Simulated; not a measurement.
# Yb₄Mg, before and after

A trial structure of Yb₄Mg was built thus: random cell by space group and Wyckoff sites (F-43m, No. 216). Its size is a rough estimate.

start.xyz

```xyz
5
Lattice="0.0000 3.8693 3.8693 3.8693 0.0000 3.8693 3.8693 3.8693 0.0000" Properties=species:S:1:pos:R:3 pbc="T T T"
Yb    6.8857    6.8857    6.8857
Yb    4.7222    4.7222    6.8857
Yb    4.7222    6.8857    4.7222
Yb    6.8857    4.7222    4.7222
Mg    1.9346    1.9346    1.9346
```

All numbers below come from an electronic-structure code, DFT PBE, scalar-relativistic, plane waves, PAW. Cutoff 420 eV, Gaussian smearing, Γ-centred meshes. Cell and atoms relax first on a coarse mesh and then on a finer one. In between, the cell is made exact in the group found at 0.06 Å. In metals the finer mesh still leaves noise of several meV/atom or more. The steps can't lower the symmetry of their start. No spin polarisation in the relaxation; trial moments died out in a coarse test.

end.xyz

```xyz
5
Lattice="0.0000 4.8580 4.8580 4.8580 0.0000 4.8580 4.8580 4.8580 0.0000" Properties=species:S:1:pos:R:3 pbc="T T T"
Yb    8.5091    6.0648    6.0648
Yb    6.0648    8.5091    6.0648
Yb    6.0648    6.0648    8.5091
Yb    8.5091    8.5091    8.5091
Mg    2.4290    2.4290    2.4290
```

The symmetry stays F-43m (No. 216). The volume per atom grows by 97.9 %, from 23.2 to 45.9 Å³. The shortest distance goes from 2.41 Å (Yb–Yb) to 3.41 Å (Yb–Yb). The energy falls by about 1.5 eV/atom (the start's value is from the coarse mesh). The end is written in a standard setting, so origin, axes and order of atoms can differ from the start's.

```
Volume per atom                          : 45.86 Å³
Density                                  : 5.19 g/cm³
Energy over the elements                 : +0.57 eV/atom
Gap on the 8×8×8 mesh of the 5-atom cell : 0 eV (a metal)
```

Energies over the elements count from the elements' standard structures at the same level, with no fitted energy shifts. The separate elements lie lower, so it is unstable against them.

The last run used Gaussian smearing of 0.10 eV. The 4f shell of Yb is treated without a Hubbard U. Trial moments died out on the coarse mesh, so the last step has no spin; another magnetic start might hold. Symmetry constrained the relaxation, so the result can be a saddle point. In all, the 3 runs took 7.7 min on 1 thread of Arm Neoverse V2, on a shared host. Another cell of Yb4Mg relaxed alike, in I4/mmm, lies 271 meV/atom lower, so this cell isn't the stable form at this level.
